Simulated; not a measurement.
Input

```yaml
crystal:
  lattice:
    - [0.0, 3.0532375565, 3.0532375565]
    - [3.0532375565, 0.0, 3.0532375565]
    - [3.0532375565, 3.0532375565, 0.0]
  atoms:
    - { symbol: Zr, position: [0.125, 0.125, 0.125] }
    - { symbol: Zr, position: [0.875, 0.875, 0.875] }
hamiltonian:
  xc: rpbe
  pseudopotentials:
    kind: paw
    paw:
      Zr: "pseudopotentials/Zr.paw"
basis:
  ecutwfc: 420
  fft_grid_basis: typed
kpoints:
  mp_grid: { grid: [10, 10, 10], shift: [0, 0, 0] }
magnetization:
  spin_polarized: false
scf:
  occupations: { method: fermi_dirac, width: 0.1 }
  lower_state_search: "off"
output:
  stress: true
```

Output

```
Engine: dft, x86_64-unknown-linux-gnu
Pseudopotentials: kind: paw
Pseudopotential: Zr, paw, valence charge 12, recommended cutoff 420 eV (normal) 
Functional definition: RPBE
  parameter kappa = 0.804
  parameter beta = 0.06672455060314922
  exchange = rpbe_x(kappa = kappa, mu = beta*pi^2/3)
  correlation = pbe_c(beta = beta)
Crystal: 2 atoms, lattice volume = 56.926 Å³
Basis set: ecut = 420 eV, 1139 PW (Γ)
Bands: 16, of which v1, the nominal top of the filled ones, is band 12 counted from 1 (11 counted from 0)
Symmetry: 48 space group operations
Space group: Fd-3m (ITA 227), of the structure as read, at distance tolerance 3.8e-5 Å
k-points: 47 of 1000
Non-local potential: Zr, projectors of the file, l = 0: 3, l = 1: 2, l = 2: 2, l = 3: 2
PAW form: soft (Blöchl's): semilocal exchange-correlation on the pseudo side does not see the compensation charge
PAW frozen core: Zr, regenerated for the run's functional, and the local potential with it (the file was generated under x = pbe(κ = 0.804, μ = 0.2195149727645171), c = pbe(β = 0.06672455060314922))
PAW one-centre angular grid: Zr, 590 points (default); XC on 64 Gauss nodes
Initial density: superposition of atomic densities (neutral atoms: chi_scale 0, normalization atom), corrected by the library's trained network
Initial wavefunctions: pseudopotential atomic-orbital guess
Functional: x = rpbe, c = pbe(β = 0.06672455060314922)
SCF iter   1: F=—  HF=-8376.507047 eV  |F-HF|=—  |Δ(HF+E_count)|=         —  Δρ=8.47e-3  dr2=3.32e-2  ethr=1.77e-3  ⟨swp⟩=4.6  Hψ=3184  notcnv=0
SCF iter   2: F=—  HF=-8376.508735 eV  |F-HF|=—  |Δ(HF+E_count)|=   1.69e-3  Δρ=4.80e-3  dr2=1.16e-2  ethr=1.38e-4  ⟨swp⟩=1.0  Hψ=1128  notcnv=0
SCF iter   3: F=—  HF=-8376.509246 eV  |F-HF|=—  |Δ(HF+E_count)|=   5.11e-4  Δρ=6.61e-4  dr2=3.38e-4  ethr=4.85e-5  ⟨swp⟩=2.0  Hψ=968  notcnv=0
SCF iter   4: F=—  HF=-8376.509251 eV  |F-HF|=—  |Δ(HF+E_count)|=   4.87e-6  Δρ=1.93e-4  dr2=1.35e-5  ethr=1.41e-6  ⟨swp⟩=2.7  Hψ=1397  notcnv=0
SCF iter   5: F=—  HF=-8376.509260 eV  |F-HF|=—  |Δ(HF+E_count)|=   8.93e-6  Δρ=6.66e-5  dr2=3.07e-6  ethr=5.62e-8  ⟨swp⟩=2.7  Hψ=1350  notcnv=0
SCF iter   6: F=—  HF=-8376.509262 eV  |F-HF|=—  |Δ(HF+E_count)|=   1.81e-6  Δρ=1.88e-5  dr2=1.71e-7  ethr=1.28e-8  ⟨swp⟩=2.0  Hψ=939  notcnv=0
SCF iter   7: F=-8376.509262 eV  HF=-8376.509262 eV  |F-HF|=3.65e-9  |Δ(HF+E_count)|=   1.46e-7  Δρ=2.38e-6  dr2=2.73e-9  ethr=4.17e-10  ⟨swp⟩=4.0  Hψ=2694  notcnv=0
SCF 1 converged in 7 iterations: F = -8376.509262 eV  dr2 = 2.73e-9
SCF converged after 7 iterations
Free energy (F): -8376.509262 eV
Harris-Foulkes:  -8376.509262 eV  (|F-HF|=3.65e-9)
Internal energy: -8376.359331 eV  (E = F + TS)
E sigma→0 (E₀):  -8376.434296 eV
Entropy (-TS):   -0.149932 eV (-74.966 meV/atom)
Fermi energy:    10.546178 eV
--- Per-component energies (eV) ---
  E_band       = -271.679601
  E_kinetic    = 669.989102
  E_local      = -1709.760256  (includes V_loc(G=0)·N_el)
  E_nonlocal   = 166.578230
  E_hartree    = 571.791712
  E_xc         = -322.170480
  E_vxc        = -379.842124  (∫ρ·V_xc dr)
  E_paw        = -5923.461071  (= ΣΔE_a)
  E_vpaw       = -162.228251  (= ΣTr[D̂ρ^β])
  E_aug_tail   = 0.000053  (compensation charges beyond the density's cutoff)
  E_ewald      = -1829.171366
  E_core_change = -0.155255  (= ΣΔE_core)
  E_smearing   = -0.149932  (= −TS)
  E_closure    = 0.000000  (closes the sum)
  Σ components = -8376.509262   (vs F -8376.509262, Δ=0.00e0)
--- Stress (GPa, compression-positive) ---
        4.835153      -0.000000       0.000000
       -0.000000       4.835153      -0.000000
       -0.000000       0.000000       4.835153
  P = ⅓ Tr σ = 4.8352 GPa (48.352 kbar)
```

Timing: the RPBE equation of state behind this (2 atoms in its input) took 1.8 s (wall time) on 2 threads of Intel Xeon Platinum 8259CL (Skylake/Cascade Lake). The host was shared with other jobs. The program was a development build.
